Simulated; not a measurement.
# YbZn3 (AuCu3 type): other levels of theory at one geometry

The task here is to estimate one member of a computed series from the others.

Computed with an electronic-structure code (DFT at several levels, plane waves, PAW, unless a step's input says otherwise).

### The structure to begin with

Symmetry: Pm-3m, No. 221, cubic system. Conventional cell: a = 4.281 Å, b = 4.281 Å, c = 4.281 Å, α = 90.00°, β = 90.00°, γ = 90.00°. Yb (site symmetry m-3m) is surrounded by 12 Zn at 3.03 Å. Around Zn (site symmetry 4/mmm) lie 4 Yb at 3.03 Å and 8 Zn at 3.03 Å.

Structure file:

```cif
data_structure
_symmetry_space_group_name_H-M 'Pm-3m'
_symmetry_Int_Tables_number 221
_cell_length_a 4.2815
_cell_length_b 4.2815
_cell_length_c 4.2815
_cell_angle_alpha 90.000
_cell_angle_beta 90.000
_cell_angle_gamma 90.000
_cell_volume 78.48
loop_
_atom_site_label
_atom_site_type_symbol
_atom_site_symmetry_multiplicity
_atom_site_Wyckoff_symbol
_atom_site_fract_x
_atom_site_fract_y
_atom_site_fract_z
_atom_site_occupancy
Yb1 Yb 1 a 0.00000 0.00000 0.00000 1
Zn1 Zn 3 c 0.00000 0.50000 0.50000 1
```

This cell comes from an earlier session at PBE: 19.621 Å³/atom at 0.01 GPa, on a 8×8×8 mesh, no gap.

Levels to run: PBE+SOC; r²SCAN; PBEsol; LDA. Hardware: 2 threads of Arm Neoverse V2, shared host.

Set-up of the first run:

input.yaml

```yaml
crystal:
  lattice:
    - [4.2814925837, 0.0, 0.0]
    - [0.0, 4.2814925837, 0.0]
    - [0.0, 0.0, 4.2814925837]
  atoms:
    - { symbol: Yb, position: [0.0, 0.0, 0.0] }
    - { symbol: Zn, position: [0.0, 0.5, 0.5] }
    - { symbol: Zn, position: [0.5, 0.5, 0.0] }
    - { symbol: Zn, position: [0.5, 0.0, 0.5] }
basis:
  ecutwfc: 420
  ecutrho_ratio: 4
kpoints:
  mp_grid: { grid: [8, 8, 8] }
hamiltonian:
  xc: pbe
scf:
  occupations: { method: gaussian, width: 0.05 }
output:
  forces: true
  stress: true
  eigenvalues: true
  populations: true
  hubbard: { sites: [{ species: Yb, l: f }] }
  dos: { projected: true, de: 0.02 }
  write_density: true
  write_potential: true
  elf: true
  volumetric_format: npy
magnetization:
  noncollinear: true
  spin_orbit: true
```

On the command line:

```
dft run input.yaml --threads 2 --pin off --max-ram 2662MiB --backend cpu --events-out ev --progress --plain --runs-dir out
```

Among the steps run: PBE+SOC; r²SCAN; PBEsol; LDA.

One of the session's tables, all rows but one given; the rest of the session is left out.

```
  level  pressure (GPa)
    PBE             0.0
    LDA            -6.2
 PBEsol            -3.6
PBE+SOC            -0.4
 r²SCAN               ?
```

Estimate the missing values for r²SCAN.

**Answer.** pressure (GPa): -2.5. In the column «pressure (GPa)» it lies between PBEsol (-3.6) and PBE+SOC (-0.4).

The pressure runs from -6.2 GPa (LDA) to 0.0 GPa (PBE); a negative pressure means that level wants a smaller cell, a positive one a larger cell. Total energies of different levels have different zeros and can't be compared.

Wall-clock times with 4 atoms in the input: LDA single point, 3.9 s; PBEsol single point, 4.6 s; r2SCAN single point, 12 s; PBE single point, 22 s; PBE single point with spin-orbit coupling, 46 s. They ran on 2 threads of Arm Neoverse V2. Each time covers all that its run computed. The machines were shared with other jobs. The program was a development build.
